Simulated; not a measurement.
All numbers below come from an electronic-structure code, DFT PBE, scalar-relativistic, plane waves, PAW. All cells share a 420 eV cutoff and Γ-centred k meshes spaced at most about 0.3 Å⁻¹ (about 0.25 or finer for metals, 2π included). Collinear spin in cells that started with moments and kept them past the coarse steps, no spin elsewhere.

These are static total energies at zero pressure.

Compare these two cells of RuBrF3, each relaxed at this level.

1. (site moments Ru 3.0; Br 0.2 μB)

```xyz
5
Lattice="4.5557 0.0000 0.0000 0.0000 4.5557 0.0000 0.0000 0.0000 4.5557" Properties=species:S:1:pos:R:3 pbc="T T T"
Ru    0.0000    0.0000    0.0000
Br    2.2778    2.2778    2.2778
F     2.2778    2.2778    0.0000
F     0.0000    2.2778    2.2778
F     2.2778    0.0000    2.2778
```

2. (site moments Ru 1.1 μB)

```xyz
5
Lattice="-1.9218 2.5091 4.6626 1.9218 -2.5091 4.6626 1.9218 2.5091 -4.6626" Properties=species:S:1:pos:R:3 pbc="T T T"
Ru    0.0000    2.5091    0.0000
Br    0.0000    0.0000    0.0000
F     0.0000    0.0000    5.8155
F     1.9218    0.0000    0.0000
F     0.0000    0.0000    3.5096
```

Question: Which is lower in energy, and by how much?

Answer: Cell 2 is lower, by 0.92 eV/atom. Cell 1 has the cubic perovskite type, space group Pm-3m (No. 221), 18.9 Å³/atom and no gap on its mesh; cell 2 has space group Immm (No. 71), 18.0 Å³/atom and no gap. The shortest distance is 2.28 Å (Br–F) in cell 1 and 1.92 Å (Br–F) in cell 2. In cell 1, Ru is surrounded by 12 F at 3.22 Å (long against covalent radii, as for large ions); Br has 6 F at 2.28 Å; F is surrounded by 2 Br at 2.28 Å, 4 Ru at 3.22 Å and 8 F at 3.22 Å. In cell 2, around Ru lie 4 F at 2.24 Å and 2 Br at 2.51 Å; around Br lie 2 F at 1.92 Å and 2 Ru at 2.51 Å; F on a site of symmetry mm2 is surrounded by 2 Ru at 2.24 Å, 1 F at 2.31 Å and 2 F at 2.76 Å; 1 more site not described. Both come from invented guesses. A third cell relaxed alike, in Pm-3m, lies 194 meV/atom below the lower of the two.

No dispersion correction is applied, so the spacing and binding between layers, chains or molecules are poorly described (Immm), and this can change margins and order among such cells. Another magnetic order may lie lower. Cells relaxed within their symmetry can be saddle points.

Time and hardware: 3 of the runs behind this (PBE cell relaxation; inputs of 5 atoms) took 2.6 to 38 min of wall time each, on one thread of Intel Xeon at 2.5 GHz (Skylake/Cascade Lake). Launch command: `dft run input.yaml --threads 1 --pin off --max-ram 2560MiB --backend cpu --events-out ev --progress --plain --runs-dir out`. The hosts were shared, so the times are rough. The program was a development build.
